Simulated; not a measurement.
# Charge transition levels of an O vacancy in spinel ZnGa2O4 (first site at 0.489, 0.489, 0.261 in fractions of the cell)

Supercell of 55 atoms (a = 8.340 Å, b = 8.340 Å, c = 8.340 Å, α = 90.00°, β = 90.00°, γ = 90.00°), the single k point (¼, ¼, ¼) without its symmetry partners, the program with PAW and plane waves, without spin–orbit coupling. Each charge state was relaxed with PBEsol; other functionals are single points on PBEsol atoms; where several starts ran, each row takes the lowest. The valence top and gap of the host come from its small cell on a dense mesh, with the band extrema sought between the mesh points, lined up by the mean potential. Energies hold the monopole and alignment terms (assumed dielectric constant 10.4) and put the Fermi level at the host's valence top.

PBEsol (host gap 2.50 eV):

```csv
charge,energy less that of q = +2 (eV),moment (μB),nearest atoms to the placed atom or the middle of the vacant sites (Å)
+2,0.000,0 (no spin),"Ga 2.22, Ga 2.22, Ga 2.22, Zn 2.50"
+1,1.764,1.0,"Zn 2.08, Ga 2.10, Ga 2.10, Ga 2.11"
0,3.486,0 (no spin),"Zn 1.65, Ga 1.97, Ga 1.97, Ga 1.99"
−1*,7.389,0.9,"Zn 1.60, Ga 1.94, Ga 1.96, Ga 1.96"
```

Where do the PBEsol transition levels lie? A level (q/q′) is [E(q′) − E(q)]/(q − q′).

Among the charges computed, from the valence top: (+2/0) at 1.74 eV; (0/−1) at 3.90 eV (with a starred state), above the gap. The state +1 is never the lowest among those computed.

With a host gap of 4.36 eV, estimate where HSE06 puts the levels of the charges +2, +1, 0.

Among the charges computed, from the valence top: (+2/0) at 2.95 eV. The state +1 is never the lowest among those computed.

HSE06 (host gap 4.36 eV):

```csv
charge,energy less that of q = +2 (eV),moment (μB),nearest atoms to the placed atom or the middle of the vacant sites (Å)
+2,0.000,0 (no spin),"Ga 2.22, Ga 2.22, Ga 2.22, Zn 2.50"
+1,2.953,1.0,"Zn 2.08, Ga 2.10, Ga 2.10, Ga 2.11"
0,5.903,0 (no spin),"Zn 1.65, Ga 1.97, Ga 1.97, Ga 1.99"
```

By HSE06 the formation energies against the elements at the valence top are -0.77 eV (q = +2), 2.19 eV (q = +1), 5.14 eV (q = 0). Which of these states is stable with the Fermi level 2.18 eV above the valence top?

E(q) + q·E_F gives 3.59 eV (q = +2), 4.37 eV (q = +1), 5.14 eV (q = 0), so q = +2 (charges beyond the list could lie lower).

* the charge sits partly or wholly in a band of the host, so this cell can't place a level with this state, and a match or miss with it says little.

A level within a few tenths of an eV of an edge may be shallow, or near the edge only because that functional's gap is too small. A cell of this size at one k point can't place a shallow carrier.

Semilocal functionals tend to spread a hole or an electron that a hybrid traps, and a hybrid on PBEsol atoms lacks the distortion that traps it.

Each state relaxed from few starts and may have missed a lower structure; the structure can change with the charge, also beyond the atoms listed.

By PBEsol the host's top filled band at this k point lies 0.07 eV below the valence top and its lowest empty band 1.17 eV above the conduction edge. A charge in those bands shifts the levels by as much, and the point-charge term doesn't apply to it.

A level outside the gap means that one of its two charge states isn't stable for a Fermi level in the gap, in this cell.

The oxygen vacancy is a deep donor in both functionals: its (+2/0) level lies high in the gap but well below the conduction edge, so it is an unlikely source of free electrons at room temperature. The two electrons of the neutral state probably occupy a cation-derived orbital of Ga and Zn s and p character in the empty site. Filling it draws the neighbours inward, Zn most of all, from 2.50 to 1.65 Å, whereas in the +2 state the exposed cations repel one another and relax outward.

This relaxation offsets the repulsion between the paired electrons almost exactly. With HSE06 the two successive electron additions cost practically the same, so the absence of a stable +1 window is a near-tie rather than firm evidence of negative-U behaviour, and a paramagnetic +1 centre can't be ruled out.

The negative formation energy of the +2 state at the valence top, -0.77 eV against the elements, suggests that vacancies would strongly compensate holes and hinder p-type doping.

Wall times: PBEsol relaxation (4 runs, 55 atoms), 3.4 to 5.9 s each on one NVIDIA GB200 GPU, with 8 threads; PBEsol single point (6 runs, 2 to 56 atoms), 1.5 to 16 s each on 2 to 8 threads, plus one NVIDIA GB300 or H100 GPU for 5 of the runs; HSE06 single point (9 runs, 2 to 56 atoms), 3.9 s to 9.3 min each on 2 to 8 threads, plus one NVIDIA GB200 or GB300 or H100 GPU for 8 of the runs. They ran on 2 to 8 threads of AMD EPYC 7R13 or Arm Neoverse V2 (where recorded), plus one NVIDIA GB200 or GB300 or H100 GPU for 17 of the runs. Launch command of the longest: `dft run in.yaml --threads 8 --pin off --max-ram 118750MiB --runs-dir r --events-out ev --progress --plain --backend cuda --devices 0,`. This isn't a like-for-like benchmark. Some machines were shared, and the program was a development build.
